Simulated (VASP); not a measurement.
Wanted: the native input for a VASP 6.6.1 run.

```yaml
Task: single point
Functional: PBE
Potentials_or_basis: VASP PAW PBE potentials, release 64 (Ca_sv, F)
Cutoff: 520 eV
k_mesh: 3 × 3 × 3
Occupations: fermi-dirac, width 0.1 eV
Spin: no spin polarisation
Dipole_correction: no
Further_INCAR_settings: ALGO = Fast; EDIFF = 1e-06; NBANDS = 60
```

The structure of CaF2 lies in POSCAR:

```
CaF2
1.0
    5.4074760000      0.2397060000      0.3785640000
   -0.5353130000      5.4478340000     -0.6241870000
    0.3483580000      0.0847350000      5.6224710000
Ca F
4 8
Direct
    0.2754079713      0.0737149474      0.2428897132
    0.7733633845      0.5639452772      0.2713624978
    0.2631075480      0.5380817457      0.8381130974
    0.7882332563      0.0683048808      0.7670042734
    0.6715246108      0.8763127892      0.4401948909
    0.5294158233      0.7481981357      0.8133782776
    0.1545777602      0.3827452105      0.4949361250
    0.9824287371      0.2863688269      0.1976763502
    0.0945434254      0.9165963683      0.9186229329
    0.8610144919      0.4294121201      0.7720152532
    0.3937642651      0.6572375902      0.2280527876
    0.3823652807      1.1913508177      0.5920016240
```

The cell was built by a generator and needn't be a form met in nature.

These files were run (other wordings do the same):

INCAR

```
SYSTEM = CaF2
PREC = Accurate
ENCUT = 520
EDIFF = 1E-6
ISMEAR = -1
SIGMA = 0.1
LREAL = .False.
LASPH = .True.
NELM = 100
ALGO = Fast
ISIF = 2
LWAVE = .False.
LCHARG = .False.
GGA = PE
NBANDS = 60
```

KPOINTS

```
regular mesh
0
Gamma
  3 3 3
  0 0 0
```

Potentials or basis: VASP PAW PBE potentials, release 64 (Ca_sv, F).

Command:

```sh
$ cat potpaw_PBE.64/Ca_sv/POTCAR potpaw_PBE.64/F/POTCAR > POTCAR
$ mpirun -np 1 vasp_std > vasp.out
```

Results of the run:

The pressure is 21.9 GPa and the largest force is 6.881 eV/Å. The band gap on the k mesh is 1.29 eV, indirect (least direct gap 1.32 eV).

Caveat: so large a pressure means that the cell lies far from this level's equilibrium, or that cutoff or potentials fall short.

Run time: 6.3 min on 1 thread of Intel(R) Xeon(R) Platinum 8259CL CPU @ 2.50GHz (Skylake/Cascade Lake), with other jobs on the host, peak memory 0.3 GiB.
